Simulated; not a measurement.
Level of theory: DFT PBE, scalar-relativistic, plane waves, PAW. All cells share a 420 eV cutoff and Γ-centred k meshes spaced at most about 0.3 Å⁻¹ (about 0.25 or finer for metals, 2π included). Spin is collinear in cells that carry moments; the others ran without spin or lost their moments.

Each guess is relaxed in cell and atoms at zero pressure, on a coarse mesh first where it starts far from rest and then on a converged one. The steps can't lower the symmetry of the start, but it can rise. Energies are static (0 K, no zero-point motion).

Two unrelaxed guesses for Mg2TiO3:

A. (collinear spin from parallel moments)

```yaml
crystal:
  lattice:
    - [4.76568, 0.00000, 0.00000]
    - [-2.38284, 4.12720, 0.00000]
    - [0.00000, 0.00000, 4.64197]
  atoms:
    - { symbol: Mg, position: [0.33333, 0.66667, 0.00000] }
    - { symbol: Mg, position: [0.66667, 0.33333, 0.00000] }
    - { symbol: Ti, position: [0.00000, 0.00000, 0.00000] }
    - { symbol: O, position: [0.33333, 0.66667, 0.50000] }
    - { symbol: O, position: [0.66667, 0.33333, 0.50000] }
    - { symbol: O, position: [0.00000, 0.00000, 0.50000] }
```

B. (collinear spin from parallel moments)

```yaml
crystal:
  lattice:
    - [2.39496, 1.38273, 3.94538]
    - [-2.39496, 1.38273, 3.94538]
    - [0.00000, -2.76546, 3.94538]
  atoms:
    - { symbol: Mg, position: [0.37773, 0.37773, 0.37773] }
    - { symbol: Mg, position: [0.62227, 0.62227, 0.62227] }
    - { symbol: Ti, position: [0.00000, 0.00000, 0.00000] }
    - { symbol: O, position: [0.00000, 0.50000, 0.00000] }
    - { symbol: O, position: [0.00000, 0.00000, 0.50000] }
    - { symbol: O, position: [0.50000, 0.00000, 0.00000] }
```

Question: Which guess leads to the lower structure, and by how much?

Answer: B ends lower, by 0.81 eV/atom. A: P6/mmm at 15.2 Å³/atom → P6/mmm at 27.3 Å³/atom; B: R-3m at 13.1 Å³/atom → R-3m at 11.8 Å³/atom. Counting O atoms around Mg and Ti (those within 1.25 times the shortest such distance or 1.15 times the sum of covalent radii), the end of A has Mg 2, Ti 2 and the end of B has Mg 3, Ti 6. End of A. Conventional cell: a = 7.206 Å, c = 3.646 Å. Around Mg lie 2 O at 1.82 Å; Ti is surrounded by 2 O at 1.82 Å; around O on a site of symmetry -6m2 lie 2 Mg at 1.82 Å; 1 more site not described. End of B. Conventional cell: a = 5.510 Å, c = 8.105 Å. Around Mg lie 3 O at 2.05 Å, 1 Ti at 2.64 Å, 1 Mg at 2.82 Å, 6 O at 3.09 Å, 3 Ti at 3.18 Å and 3 Mg at 3.18 Å; Ti is surrounded by 6 O at 2.09 Å, 2 Mg at 2.64 Å and 6 Mg at 3.18 Å; around O lie 2 Mg at 2.05 Å and 2 Ti at 2.09 Å.

Cells without such a test can be saddle points. Shaken at random and relaxed again, the end of B came back. Neither end is the lowest form computed: that has space group P-4m2 (No. 115) and lies 278 meV/atom below the better end. Weakly bound directions are ill-defined at this level, which has no dispersion term (P6/mmm), and this can change margins and order among such cells. In such compounds of Ti a zero gap at this level may well be an artefact, since no Hubbard U is applied. Another magnetic order may lie lower. Some types were kept out of the candidates beforehand, so the set may lack a known form.
